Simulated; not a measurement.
input.yaml

```yaml
crystal:
  lattice:
    - [-2.2111127505, 2.2111127505, 2.2111127505]
    - [2.2111127505, -2.2111127505, 2.2111127505]
    - [2.2111127505, 2.2111127505, -2.2111127505]
  atoms:
    - { symbol: Ca, position: [0.0, 0.0, 0.0] }
hamiltonian:
  xc: r2scan
  pseudopotentials:
    kind: paw_fr
    paw:
      Ca: "pseudopotentials/Ca.paw"
basis:
  ecutwfc: 500
  fft_grid_basis: typed
kpoints:
  mp_grid: { grid: [10, 10, 10], shift: [0, 0, 0] }
magnetization:
  noncollinear: true
  spin_orbit: true
scf:
  occupations: { method: fermi_dirac, width: 0.1 }
```

and its output:

```
Engine: dft, x86_64-unknown-linux-gnu
Pseudopotentials: kind: paw_fr
Pseudopotential: Ca, paw_fr, valence charge 10, recommended cutoff 500 eV (meta_gga) 
Functional definition: r2SCAN
  parameter k0 = 0.174
  parameter k1 = 0.065
  parameter a1 = 4.9479
  exchange = r2scan_x(k0 = k0, k1 = k1, a1 = a1)
  correlation = r2scan_c
non-collinear run that drives no moment, with spin-orbit: no starting moment large enough to seed its density (crystal.atoms[].spin), no starting occupations that ask for one, no magnetisation constraint and no magnetic field, so the semilocal B_xc is pinned to zero
Crystal: 1 atoms, lattice volume = 43.241 Å³
Basis set: ecut = 500 eV, 1061 PW (Γ), exchange–correlation on 120×120×120 points (64 copies of the dense FFT grid, shifted against one another)
Bands: 18, of which v1, the nominal top of the filled ones, is band 10 counted from 1 (9 counted from 0)
Symmetry: 48 space group operations + 48 with time reversal
Magnetic group: BNS 229.141 (UNI 1643), of the structure as read, at distance tolerance 3.5e-5 Å
k-points: 47 of 1000
Projection manifold: j_resolved (fully-relativistic pseudo-atomic orbitals)
Non-local potential: Ca, projectors of the file, l = 0: 3, l = 1: 4, l = 2: 4
PAW form: soft (Blöchl's): semilocal exchange-correlation on the pseudo side does not see the compensation charge
PAW frozen core: Ca, regenerated for the run's functional (the file was generated under x = pbe(κ = 0.804, μ = 0.2195149727645171), c = pbe(β = 0.06672455060314922))
PAW one-centre angular grid: Ca, 302 points (default); XC on 224 Gauss nodes
Initial density: superposition of atomic densities (chi_scale 0.1, normalization cell)
Initial wavefunctions: pseudopotential atomic-orbital guess
Functional: x = r2scan, c = r2scan; τ floored in thin density (d = 2e-4 eV/Å³)
iter 1 solved again at ethr=1.71e-4 eV; its pass at ethr=3.10e-3 eV (dr2=1.71e-2 eV) is discarded
SCF iter   1: F=—  HF=-1821.033743 eV  |F-HF|=—  |Δ(HF+E_count)|=         —  Δρ=8.39e-3  dr2=1.68e-2  dr2_τ=2.90e-4  dr2_m=0.00e0 (ungated)  ethr=1.71e-4  |M|=0.00e0 ∫|m|=0.00e0 μB  |m|>n=0.0e0 m-floor=0.0e0 τ_xc=0.0e0  β_m=0.30  ⟨swp⟩=1.0  Hψ=3183  notcnv=0
spin=Noncollinear: Kerker preconditioning applied to the charge; magnetization (m_x, m_y, m_z) channels mix plain (no charge-response kernel on spin).
SCF iter   2: F=—  HF=-1821.079927 eV  |F-HF|=—  |Δ(HF+E_count)|=   4.62e-2  Δρ=6.76e-3  dr2=1.24e-2  dr2_τ=3.52e-4  dr2_m=0.00e0 (ungated)  ethr=1.68e-4  |M|=0.00e0 ∫|m|=0.00e0 μB  |m|>n=0.0e0 m-floor=0.0e0 τ_xc=0.0e0  β_m=0.54  ⟨swp⟩=3.0  Hψ=843  notcnv=0
SCF iter   3: F=—  HF=-1821.098185 eV  |F-HF|=—  |Δ(HF+E_count)|=   1.83e-2  Δρ=1.22e-3  dr2=9.19e-4  dr2_τ=3.35e-5  dr2_m=0.00e0 (ungated)  ethr=1.24e-4  |M|=0.00e0 ∫|m|=0.00e0 μB  |m|>n=0.0e0 m-floor=0.0e0 τ_xc=0.0e0  β_m=0.69  ⟨swp⟩=2.0  Hψ=658  notcnv=0
SCF iter   4: F=—  HF=-1821.099151 eV  |F-HF|=—  |Δ(HF+E_count)|=   9.65e-4  Δρ=4.88e-4  dr2=1.11e-4  dr2_τ=6.24e-7  dr2_m=0.00e0 (ungated)  ethr=9.19e-6  |M|=0.00e0 ∫|m|=0.00e0 μB  |m|>n=0.0e0 m-floor=0.0e0 τ_xc=0.0e0  β_m=0.85  ⟨swp⟩=2.1  Hψ=637  notcnv=0
SCF iter   5: F=—  HF=-1821.099163 eV  |F-HF|=—  |Δ(HF+E_count)|=   1.20e-5  Δρ=9.50e-5  dr2=3.36e-6  dr2_τ=2.70e-7  dr2_m=0.00e0 (ungated)  ethr=1.11e-6  |M|=0.00e0 ∫|m|=0.00e0 μB  |m|>n=0.0e0 m-floor=0.0e0 τ_xc=0.0e0  β_m=0.86  ⟨swp⟩=2.0  Hψ=612  notcnv=0
SCF iter   6: F=—  HF=-1821.099163 eV  |F-HF|=—  |Δ(HF+E_count)|=   5.20e-7  Δρ=3.30e-5  dr2=6.99e-7  dr2_τ=1.16e-8  dr2_m=0.00e0 (ungated)  ethr=3.36e-8  |M|=0.00e0 ∫|m|=0.00e0 μB  |m|>n=0.0e0 m-floor=0.0e0 τ_xc=0.0e0  β_m=0.93  ⟨swp⟩=2.8  Hψ=669  notcnv=0
SCF iter   7: F=-1821.099164 eV  HF=-1821.099164 eV  |F-HF|=3.23e-9  |Δ(HF+E_count)|=   5.71e-7  Δρ=3.38e-6  dr2=4.39e-9  dr2_τ=7.26e-11  dr2_m=0.00e0 (ungated)  ethr=1.00e-9  |M|=0.00e0 ∫|m|=0.00e0 μB  |m|>n=0.0e0 m-floor=0.0e0 τ_xc=0.0e0  ⟨swp⟩=1.0  Hψ=1283  notcnv=0
SCF 1 converged in 7 iterations: F = -1821.099164 eV  dr2 = 4.39e-9
SCF converged after 7 iterations
Magnetization: |M| = 0.0000 μB,  M = (+0.0000, +0.0000, +0.0000) μB
Absolute magnetization: 0.0000 μB (∫|m|)
  site 0: m = (+0.0000, +0.0000, +0.0000) μB, |m| = 0.0000 μB  (R = 1.58 Å)
Free energy (F): -1821.099164 eV
Harris-Foulkes:  -1821.099164 eV  (|F-HF|=3.23e-9)
Internal energy: -1821.057368 eV  (E = F + TS)
E sigma→0 (E₀):  -1821.078266 eV
Entropy (-TS):   -0.041796 eV (-41.796 meV/atom)
Fermi energy:    4.836293 eV
--- Per-component energies (eV) ---
  E_band       = -186.024888
  E_kinetic    = 274.874183
  E_local      = -853.578993  (includes V_loc(G=0)·N_el)
  E_nonlocal   = 63.142308
  E_hartree    = 285.106043
  E_xc         = -134.778608
  E_vxc        = -191.094945  (∫ρ·V_xc dr)
  E_paw        = -863.098504  (= ΣΔE_a)
  E_vpaw       = -61.153660  (= ΣTr[D̂ρ^β])
  E_aug_tail   = -0.000004  (compensation charges beyond the density's cutoff)
  E_vtau       = 11.572168  (kinetic-family band-sum trace: ∫τ·v_τ [+ j·A + Jᵃ·Aᵃ] dr)
  E_ewald      = -592.503384
  E_core_change = -0.220409  (= ΣΔE_core)
  E_smearing   = -0.041796  (= −TS)
  E_closure    = 0.000000  (closes the sum)
  Σ components = -1821.099164   (vs F -1821.099164, Δ=0.00e0)
```

Command:

```sh
dft run input.yaml --threads 1 --pin off --max-ram 3584MiB --backend cpu --events-out ev --progress --plain --runs-dir out
```

On 1 thread of Intel(R) Xeon(R) Platinum 8259CL CPU @ 2.50GHz (Skylake/Cascade Lake) (shared host) this took about 13 s of wall time and 13 s of CPU time.
